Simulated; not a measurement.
Method: DFT PBE, scalar-relativistic, plane waves, PAW. All cells share a 420 eV cutoff and Γ-centred k meshes spaced at most about 0.3 Å⁻¹ (about 0.25 or finer for metals, 2π included). Collinear spin in cells that started with moments and kept them past the coarse steps, no spin elsewhere.

Temperature and zero-point effects are left out. All come from trial cells, and lower structures may exist.

Question: These unrelaxed guesses for ZrBrF2 are each relaxed within their symmetry. Order them by the energy at which they end, lowest first.
1.

Space group P4/mmm (No. 123). a = 4.159 Å, b = 4.159 Å, c = 3.937 Å, α = 90.00°, β = 90.00°, γ = 90.00°
```csv
atom,site,symmetry,x,y,z
Zr,1c,4/mmm,0.5000,0.5000,0.0000
Br,1a,4/mmm,0.0000,0.0000,0.0000
F,2e,mmm.,0.0000,0.5000,0.5000
```

2.

Space group P-4m2 (No. 115). a = 3.819 Å, b = 3.819 Å, c = 5.856 Å, α = 90.00°, β = 90.00°, γ = 90.00°
| atom | site | symmetry | x | y | z |
| --- | --- | --- | --- | --- | --- |
| Zr | 1a | -4m2 | 0.0000 | 0.0000 | 0.0000 |
| Br | 1c | -4m2 | 0.5000 | 0.5000 | 0.5000 |
| F | 2g | 2mm. | 0.0000 | 0.5000 | 0.2692 |

3.

Space group Cmmm (No. 65). a = 5.955 Å, b = 6.573 Å, c = 4.131 Å, α = 90.00°, β = 90.00°, γ = 90.00°
| atom | site | symmetry | x | y | z |
| --- | --- | --- | --- | --- | --- |
| Zr | 2a | mmm | 0.0000 | 0.0000 | 0.0000 |
| Br | 2b | mmm | 0.5000 | 0.0000 | 0.0000 |
| F | 4i | m2m | 0.5000 | 0.8021 | 0.0000 |

4.

Space group P-6m2 (No. 187). a = 3.099 Å, b = 3.099 Å, c = 8.411 Å, α = 90.00°, β = 90.00°, γ = 120.00°
```csv
atom,site,symmetry,x,y,z
Zr,1e,-6m2,0.6667,0.3333,0.0000
Br,1b,-6m2,0.0000,0.0000,0.5000
F,2i,3m.,0.6667,0.3333,0.3247
```

Answer: 3 (ends in Cmmm, 0 meV/atom), 2 (ends in P4/mmm, 48 meV/atom), 4 (ends in P-6m2, 0.65 eV/atom), 1 (ends in P4/mmm, 0.67 eV/atom).

No dispersion correction is applied, so the spacing and binding between layers, chains or molecules are poorly described (Cmmm, P4/mmm at 21.0 Å³/atom, P-6m2), and this can change margins and order among such cells. In Cmmm, P-6m2, P4/mmm at 14.7 Å³/atom an odd number of electrons in the primitive cell allows no gap without spin; a larger cell or a magnetic state could open one. The magnetic state reached may not be the lowest. Cells relaxed within their symmetry can be saddle points. Some types were kept out of the candidates beforehand, so the set may lack a known form.

Timing: 4 of the runs behind this (PBE cell relaxation; inputs of 4 atoms) needed 57 s to 11 min of wall time each, on one thread of Arm Neoverse N1. Launch command: `dft run input.yaml --threads 1 --pin off --max-ram 2560MiB --backend cpu --events-out ev --progress --plain --runs-dir out`. The hosts were shared, so the times are rough. The program was a development build.
